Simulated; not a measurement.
**Polymorphs of Te₃F**

Computed with an electronic-structure code, DFT PBE, scalar-relativistic, plane waves, PAW. Settings: cutoff 420 eV, Γ-centred meshes spaced at most about 0.3 Å⁻¹, and about 0.25 Å⁻¹ or finer for metals (2π included), Gaussian smearing. No spin polarisation.

The zero of energy is the elements' standard structures at the same level (F₂ as a molecule); no fitted shifts are applied.

Temperature and zero-point effects are left out. The comparison covers the computed candidates alone. Weakly bound directions are ill-defined at this level, which has no dispersion term (P4mm), and this can change margins and order among such cells. Spin–orbit coupling, which can matter for Te, is left out. In P4mm, Pm-3m an odd number of electrons in the primitive cell allows no gap without spin; a larger cell or a magnetic state could open one. The reference form of Te is held partly by dispersion forces, which this level lacks.

Invented guesses were relaxed alike, and ends that match in structure were merged. ΔE counts from the first row. Coordination counts Te atoms around F (those within 1.25 times the shortest such distance or 1.15 times the sum of covalent radii, 1.27 where that leaves under three; the shortest distance is added where it exceeds 1.18 times the sum of covalent radii). The ends were matched against large subsets of the Crystallography Open Database and the Materials Project, so a missing match doesn't prove that a structure is unreported.

```csv
#,reached from,type and space group,atoms,Å³/atom,coordination,ΔE (meV/atom),gap on mesh (eV),in databases
1,Ni3Sn (D0_19) type (P6_3/mmc),P6_3/mmc (No. 194),8,24.3,F 6 from 2.9 Å,0,0.00,no match
2,random cell,P4mm (No. 99),4,36.5,F 1,74,0.00,no match
3,Cu3Au (L1_2) type (Pm-3m),Pm-3m (No. 221),4,23.4,F 12 from 3.2 Å,100,0.00,no match
```

The lowest: Space group P6_3/mmc (No. 194), hexagonal, a = 7.144 Å, c = 4.407 Å. Te has 2 F at 2.85 Å and 6 Te at 3.14–3.20 Å; F is surrounded by 6 Te at 2.85 Å (long against covalent radii, as for large ions). Its energy over the elements is −0.33 eV/atom. Whether it is stable depends on the other phases of the system, which aren't compared here. An observed structure of this formula, if there is one, may be missing.

```
CELL_PARAMETERS angstrom
7.14362 0.00000 0.00000
-3.57181 6.18656 0.00000
0.00000 0.00000 4.40734
ATOMIC_POSITIONS crystal
Te 0.81302 0.62604 0.25000
Te 0.18698 0.81302 0.75000
Te 0.37396 0.18698 0.25000
Te 0.18698 0.37396 0.75000
Te 0.81302 0.18698 0.25000
Te 0.62604 0.81302 0.75000
F 0.33333 0.66667 0.25000
F 0.66667 0.33333 0.75000
```

The second: Space group P4mm (No. 99), tetragonal, a = 4.853 Å, c = 6.196 Å. Te on a site of symmetry 2mm has 2 Te at 3.00 Å, 2 F at 3.31 Å and 4 Te at 3.43 Å; Te on a site of symmetry 4mm is surrounded by 1 F at 2.19 Å and 4 Te at 3.00 Å; F has 1 Te at 2.19 Å and 4 Te at 3.31 Å. Counting Te atoms around F, the first has F 6 from 2.9 Å and the second has F 1. The second holds Te–Te nets (shortest 3.00 Å); in the first the shortest Te–Te distance is 3.14 Å, near bonding range too. Cells relaxed within their symmetry can be saddle points. Some types were kept out of the candidates beforehand, so the set may lack a known form.
